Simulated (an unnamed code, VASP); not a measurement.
Two plane-wave programs on AlO5

```
CELL_PARAMETERS angstrom
3.27134 0.00000 0.00000
0.00000 3.27134 0.00000
0.00000 0.00000 5.80571
ATOMIC_POSITIONS crystal
Al 0.00000 0.00000 0.50000
O 0.00000 0.50000 0.00000
O 0.50000 0.00000 0.00000
O 0.00000 0.00000 0.89681
O 0.00000 0.00000 0.10319
O 0.50000 0.50000 0.00000
```

Alike in both runs: task relaxation of cell and atoms; functional PBE; k mesh 6 × 6 × 4; occupations gaussian, width 0.1 eV; no spin polarisation.

|  | VASP | unnamed code |
| --- | --- | --- |
| version | VASP 6.6.1 | unnamed code |
| potentials or method | VASP PAW PBE potentials, release 64 (Al, O) | scalar-relativistic, plane waves, PAW |
| plane-wave cutoff (eV) | 600 | 420 |
| valence electrons in the cell | 33 | 33 |

VASP gave:

| Quantity | Value |
| --- | --- |
| gap on the k mesh at the Fermi level, each at its own relaxed structure (eV) | none |
| relaxed volume (Å³/atom) | 14.10 |
| relaxed cell length with the largest relative difference (Å) | 6.958 |
| energy change over the relaxation (meV/atom) | -1644 |

Q: What did the unnamed code give for the same quantities?

A: gap on the k mesh at the Fermi level, each at its own relaxed structure (eV): none; relaxed volume (Å³/atom): 16.03; relaxed cell length with the largest relative difference (Å): 8.461; energy change over the relaxation (meV/atom): -1651.

A gap of «none» marks a metal or a gap that the smearing closes. One of these differences is far larger than is usual between the two programs; its cause wasn't traced.

Caveats: the standard files for N, O and F lose accuracy on very short bonds; the volume moved by over 15 % (VASP); an odd number of electrons without spin polarisation forces a metal; a magnetic or distorted state may lie lower.

Cost of the runs:

|  | VASP | unnamed code |
| --- | --- | --- |
| wall time | not given | 6.2 min |
| run on | 1 core | 1 thread |
| processor | Intel Xeon 6975P-C (Granite Rapids) | Intel Xeon at 2.5 GHz (Skylake/Cascade Lake) |
| launch command | `mpirun -np 1 vasp_std > vasp.out` | `dft run input.yaml --threads 1 --pin off --max-ram 2560MiB --backend cpu --events-out ev --progress --plain --runs-dir out` |

Each run was timed once on a host shared with other jobs, which can slow it. The unnamed code's time covers its whole relaxation, of 35 steps. The unnamed code was a development build. These times show the scale of the cost.
